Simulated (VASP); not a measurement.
# Be2H (I4_1/amd) in VASP: reference runs

Aim: a first look at Be2H with PBE, on the cell as given.

All numbers are computed with VASP 6.6.1; they aren't measurements. Logs are shortened: lines on timing, memory, paths and dates and some standing lists are left out, and cuts for length are marked.

### Step 1. Starting point

It takes space group I4_1/amd (No. 141, tetragonal). Conventional cell: a = 3.094 Å, b = 3.094 Å, c = 5.765 Å, α = 90.00°, β = 90.00°, γ = 90.00°. Be (site symmetry 2/m) has 2 Be at 1.55 Å as nearest neighbours. H (site symmetry -4m2) has 8 Be at 1.87 Å and 4 H at 2.11 Å as nearest neighbours.

The cell was built by a generator and needn't be a form met in nature.

### Step 2. Single point, PBE

Input file INCAR:

```
SYSTEM = Be2H
PREC = Accurate
ENCUT = 520
EDIFF = 1E-7
ISMEAR = -1
SIGMA = 0.05
LREAL = .FALSE.
LASPH = .TRUE.
NELM = 60
ALGO = Normal
ISIF = 2
LWAVE = .FALSE.
LCHARG = .FALSE.
GGA = PE
NBANDS = 14
```

Input file KPOINTS:

```
Automatic mesh
0
G
  12 12 12
  0 0 0
```

Input file POSCAR:

```
Be2H
1.0
   -1.5471158900      1.5471158900      2.8827459400
    1.5471158900     -1.5471158900      2.8827459400
    1.5471158900      1.5471158900     -2.8827459400
Be H
4 2
Direct
    0.3750000000      0.6250000000      0.7500000000
    0.8750000000      0.6250000000      0.2500000000
    0.3750000000      0.1250000000      0.7500000000
    0.3750000000      0.6250000000      0.2500000000
    0.7500000000      0.2500000000      0.5000000000
    0.0000000000      0.0000000000      0.0000000000
```

Potentials or basis: VASP PAW PBE potentials, release 64 (Be, H).

On the command line:

```
$ cat potpaw_PBE.64/Be/POTCAR potpaw_PBE.64/H/POTCAR > POTCAR
$ mpirun -np 1 vasp_std > vasp.out
```

OUTCAR:

```text
SYSTEM = Be2H
   PREC = Accurate
   ENCUT = 520
   EDIFF = 1E-7
   ISMEAR = -1
   LREAL = .FALSE.
   LASPH = .TRUE.
   NELM = 60
   ISIF = 2
   GGA = PE

 ion  position               nearest neighbor table
   1  0.375  0.625  0.750-   2 1.55   2 1.55   4 1.81   4 1.81   3 1.81   3 1.81
   2  0.875  0.625  0.250-   1 1.55   1 1.55   4 1.81   4 1.81   3 1.81   3 1.81
   3  0.375  0.125  0.750-   4 1.55   4 1.55   1 1.81   1 1.81   2 1.81   2 1.81
   4  0.375  0.625  0.250-   3 1.55   3 1.55   1 1.81   1 1.81   2 1.81   2 1.81
   5  0.750  0.250  0.500-
   6  0.000  0.000  0.000-

  LATTYP: Found a body centered tetragonal cell.
 ALAT       =     3.0942317800
 C/A-ratio  =     1.8633031686

  Lattice vectors:

 A1 = (  -1.5471158900,   1.5471158900,   2.8827459400)
 A2 = (   1.5471158900,  -1.5471158900,   2.8827459400)
 A3 = (   1.5471158900,   1.5471158900,  -2.8827459400)

Analysis of symmetry for initial positions (statically):
=====================================================================
 Subroutine PRICEL returns:
 Original cell was already a primitive cell.

 Routine SETGRP: Setting up the symmetry group for a
 body centered tetragonal supercell.

 Subroutine GETGRP returns: Found 16 space group operations
 (whereof  8 operations were pure point group operations)
 out of a pool of 16 trial point group operations.

The static configuration has the point symmetry D_2d.
 The point group associated with its full space group is D_4h.

Analysis of symmetry for dynamics (positions and initial velocities):
=====================================================================
 Subroutine PRICEL returns:
 Original cell was already a primitive cell.

 Routine SETGRP: Setting up the symmetry group for a
 body centered tetragonal supercell.

 Subroutine GETGRP returns: Found 16 space group operations
 (whereof  8 operations were pure point group operations)
 out of a pool of 16 trial point group operations.

The dynamic configuration has the point symmetry D_2d.
 The point group associated with its full space group is D_4h.

 Subroutine INISYM returns: Found 16 space group operations
 (whereof  8 operations are pure point group operations),
 and found     1 'primitive' translations

----------------------------------------------------------------------------------------

                                     Primitive cell

  volume of cell :      27.6002

  direct lattice vectors                    reciprocal lattice vectors
    -1.547115890  1.547115890  2.882745940     0.000000000  0.323181995  0.173445739
     1.547115890 -1.547115890  2.882745940     0.323181995  0.000000000  0.173445739
     1.547115890  1.547115890 -2.882745940     0.323181995  0.323181995  0.000000000

  length of vectors
     3.619027398  3.619027398  3.619027398     0.366783351  0.366783351  0.457048361

  position of ions in fractional coordinates (direct lattice)
     0.375000000  0.625000000  0.750000000
     0.875000000  0.625000000  0.250000000
     0.375000000  0.125000000  0.750000000
     0.375000000  0.625000000  0.250000000
     0.750000000  0.250000000  0.500000000
     0.000000000  0.000000000  0.000000000

  ion indices of the primitive-cell ions
   primitive index   ion index
                 1           1
                 2           2
                 3           3
                 4           4
                 5           5
                 6           6

----------------------------------------------------------------------------------------

 KPOINTS: Automatic mesh

Automatic generation of k-mesh.
 Grid dimensions read from file:
 generate k-points for:   12   12   12

 Generating k-lattice:

  Cartesian coordinates                     Fractional coordinates (reciprocal lattice)
     0.000000000  0.026931833  0.014453812     0.083333333  0.000000000 -0.000000000
     0.026931833  0.000000000  0.014453812     0.000000000  0.083333333 -0.000000000
     0.026931833  0.026931833  0.000000000     0.000000000  0.000000000  0.083333333

  Length of vectors
     0.030565279  0.030565279  0.038087363

  Shift w.r.t. Gamma in fractional coordinates (k-lattice)
     0.000000000  0.000000000  0.000000000

 Subroutine IBZKPT returns following result:
 ===========================================

 Found    163 irreducible k-points:

 Following reciprocal coordinates:
            Coordinates               Weight
  0.000000  0.000000  0.000000      1.000000
  0.083333 -0.000000  0.000000      8.000000
  0.166667  0.000000  0.000000      8.000000
  0.250000  0.000000  0.000000      8.000000
  0.333333  0.000000  0.000000      8.000000
  0.416667 -0.000000  0.000000      8.000000
[... 16 lines left out ...]
  0.500000  0.166667  0.000000     16.000000
 -0.416667  0.166667 -0.000000     16.000000
 [... further k-points ...]
   k-points           NKPTS =    163   k-points in BZ     NKDIM =    163   number of bands    NBANDS=     14
   number of dos      NEDOS =    301   number of ions     NIONS =      6
   total plane-waves  NPLWV =  21952
   dimension x,y,z NGX =    28 NGY =   28 NGZ =   28
   dimension x,y,z NGXF=    56 NGYF=   56 NGZF=   56
   ions per type =               4   2
   NGX,Y,Z   is equivalent  to a cutoff of  12.86, 12.86, 12.86 a.u.
   NGXF,Y,Z  is equivalent  to a cutoff of  25.72, 25.72, 25.72 a.u.
 SYSTEM =  Be2H
   PREC   = accura    normal or accurate (medium, high low for compatibility)
   ISTART =      0    job   : 0-new  1-cont  2-samecut
   ICHARG =      2    charge: 1-file 2-atom 10-const
   ISPIN  =      1    spin polarized calculation?
   LNONCOLLINEAR =      F non collinear calculations
   LSORBIT =      F    spin-orbit coupling
   LASPH  =      T    aspherical Exc in radial PAW
   ENCUT  =  520.0 eV  38.22 Ry    6.18 a.u.   6.73  6.73  6.73*2*pi/ulx,y,z
   NELM   =     60;   NELMIN=  2; NELMDL= -5     # of ELM steps
   EDIFF  = 0.1E-06   stopping-criterion for ELM
   LREAL  =      F    real-space projection
   EDIFFG = 0.1E-05   stopping-criterion for IOM
   NSW    =      0    number of steps for IOM
   IBRION =     -1    ionic relax: 0-MD 1-quasi-New 2-CG
   NFREE  =      0    steps in history (QN), initial steepest desc. (CG)
   ISIF   =      2    stress and relaxation
   ISYM   =      2    0-nonsym 1-usesym 2-fastsym
   POTIM  = 0.5000    time-step for ionic-motion
   TEBEG  =    0.0;   TEEND  =   0.0 temperature during run
   PSTRESS=    0.0 pullay stress
   NELECT =      10.0000    total number of electrons
   NUPDOWN=      -1.0000    fix difference up-down
   EMIN   =  10.00;   EMAX   =-10.00  energy-range for DOS
   EFERMI =   0.00;   METHOD = LEGACY
   ISMEAR =    -1;   SIGMA  =   0.05  broadening in eV -4-tet -1-fermi 0-gaus
   EFERMI_NEDOS =   21; number of points for ismear=-14 and -15
   IALGO  =     38    algorithm
   IMIX   =      4    mixing-type and parameters
     AMIX     =   0.40;   BMIX     =  1.00
     AMIX_MAG =   1.60;   BMIX_MAG =  1.00
  volume/ion in A,a.u.               =       4.60        31.04
  Fermi-wavevector in a.u.,A,eV,Ry     =   1.167089  2.205479 18.532466  1.362098
  Thomas-Fermi vector in A             =   2.303594
   LORBIT       =      0    0 simple, 1 ext, 2 COOP (PROOUT), +10 PAW based schemes
   GGA     = PE    functional components
   LHFCALC =     F    Hartree Fock is set to
   AEXX    =    0.0000 exact exchange contribution
   IVDW    =     0    specifies the selected vdW correction
   LEPSILON=     F    determine dielectric tensor
   LRPA    =     F    only Hartree local field effects (RPA)
 non-spin polarized calculation
  energy-cutoff  :      520.00
  volume of cell :       27.60
 maximum number of plane-waves:       760
   NGX = 13   NGY = 13   NGZ = 13

 number of electron      10.0000000 magnetization

 number of electron       9.9999999 magnetization

 Free energy of the ion-electron system (eV)
  ---------------------------------------------------
  ext. energy  EPLUGINS =         0.00000000
  ---------------------------------------------------
  free energy    TOTEN  =        -9.92031128 eV

  energy without entropy =       -9.90699747  energy(sigma->0) =       -9.91365438

 E-fermi :   8.4091     XC(G=0): -11.6471

 val. band max:        8.4070309286   @ k =   0.5000   0.1667   0.0000
 cond. band min:       8.4259878136   @ k =  -0.3333  -0.4167   0.3333
 fundamental gap:      0.0189568850
 Fermi energy:         8.4090590292

 k-point     1 :       0.0000    0.0000    0.0000
  band No.  band energies     occupation
      1      -5.3349      2.00000
      2       3.0807      2.00000
      3       5.7244      2.00000
      4       7.3972      2.00000
      5       8.2850      1.84560
      6       8.2850      1.84560
      7      12.0190      0.00000
      8      14.2654      0.00000
      9      15.3897      0.00000
     10      16.7927      0.00000
     11      16.7927      0.00000
     12      18.1404      0.00000
     13      18.2270      0.00000
     14      25.8359      0.00000

 k-point     2 :       0.0833   -0.0000    0.0000
  band No.  band energies     occupation
      1      -5.2402      2.00000
      2       3.0767      2.00000
      3       5.5918      2.00000
      4       7.1635      2.00000
      5       7.7866      1.99999
      6       8.3754      1.32446
      7      12.5335      0.00000
      8      14.5867      0.00000
      9      14.8782      0.00000
     10      16.5259      0.00000
     11      17.6132      0.00000
     12      18.0797      0.00000
     13      18.4112      0.00000
     14      26.0197      0.00000
[... 343 lines left out ...]
      1      -2.4714      2.00000
      2       0.1750      2.00000
      3       3.3571      2.00000
      4       5.2063      2.00000
      5       7.3341      2.00000
      6       8.4070      1.02028
      7      11.3784      0.00000
      8      13.8948      0.00000
      9      16.8914      0.00000
     10      17.5388      0.00000
     11      18.3839      0.00000
     12      22.7243      0.00000
     13      24.1887      0.00000
     14      25.9696      0.00000

 k-point    24 :      -0.4167    0.1667   -0.0000
  band No.  band energies     occupation
      1      -3.1042      2.00000
      2       1.1275      2.00000
      3       3.5915      2.00000
      4       5.5848      2.00000
      5       6.8941      2.00000
      6       8.5770      0.06720
      7       9.9993      0.00000
      8      15.2908      0.00000
      9      17.0249      0.00000
     10      17.3585      0.00000
     11      17.9503      0.00000
     12      22.2050      0.00000
     13      22.9384      0.00000
     14      25.8590      0.00000

 [... further k-points ...]

------------------------ aborting loop because EDIFF is reached ----------------------------------------

  FORCE on cell =-STRESS in cart. coord.  units (eV):
  Direction    XX          YY          ZZ          XY          YZ          ZX
  --------------------------------------------------------------------------------------
  -------------------------------------------------------------------------------------
  Total       24.5642311     24.5642311     18.3575454      0.0000000      0.0000000      0.0000000
  in kB     1425.9414803   1425.9414803   1065.6464404      0.0000000      0.0000000      0.0000000
  external PRESSURE =    1305.8431337 kB  Pullay stress =       0.0000000 kB

 VOLUME and BASIS-vectors are now :
 -----------------------------------------------------------------------------
  energy-cutoff  :      520.00
  volume of cell :       27.60
      direct lattice vectors                 reciprocal lattice vectors
    -1.547115890  1.547115890  2.882745940     0.000000000  0.323181995  0.173445739
     1.547115890 -1.547115890  2.882745940     0.323181995  0.000000000  0.173445739
     1.547115890  1.547115890 -2.882745940     0.323181995  0.323181995  0.000000000

 POSITION                                       TOTAL-FORCE (eV/Angst)
 -----------------------------------------------------------------------------------
      1.54712      0.77356      0.72069        -0.000000     -0.000000     -0.000000
      0.00000      0.77356      3.60343        -0.000000     -0.000000     -0.000000
      0.77356      1.54712     -0.72069        -0.000000     -0.000000     -0.000000
      0.77356      0.00000      2.16206        -0.000000     -0.000000     -0.000000
     -0.00000      1.54712      1.44137        -0.000000     -0.000000      0.000000
      0.00000      0.00000      0.00000         0.000000      0.000000     -0.000000
 -----------------------------------------------------------------------------------
    total drift:                               -0.000000      0.000000      0.000000

  FREE ENERGIE OF THE ION-ELECTRON SYSTEM (eV)
  ---------------------------------------------------
  free  energy   TOTEN  =        -9.9203112835 eV

  energy  without entropy=       -9.9069974729  energy(sigma->0) =       -9.91365438
```

Run time: 40 s. Hardware: 1 thread of Intel Xeon Platinum 8488C (Sapphire Rapids), shared host; peak memory 0.18 GiB.

Results:

- Free energy: -9.9203 eV
- Pressure: 130.6 GPa
- Band gap on the k mesh: none (metal or under the smearing width)

Levels at points of the mesh, in eV from the Fermi level:
```
           k point  band 2  band 3  band 4  band 5  band 6  band 7  band 8  band 9
(0.00, 0.00, 0.00)   -5.33   -2.68   -1.01   -0.12   -0.12    3.61    5.86    6.98
(0.50, 0.00, 0.00)   -8.65   -4.90   -2.50   -0.98    2.17    3.45    3.99    8.44
(0.50, 0.50, 0.00)   -8.26   -5.10   -5.10   -3.02   -3.02    4.30    4.30    8.64
(0.50, 0.50, 0.50)  -10.54   -3.64   -3.64   -0.80   -0.80    8.27    8.27   11.63
```

Caveat: the pressure on the cell as given is tens of GPa.
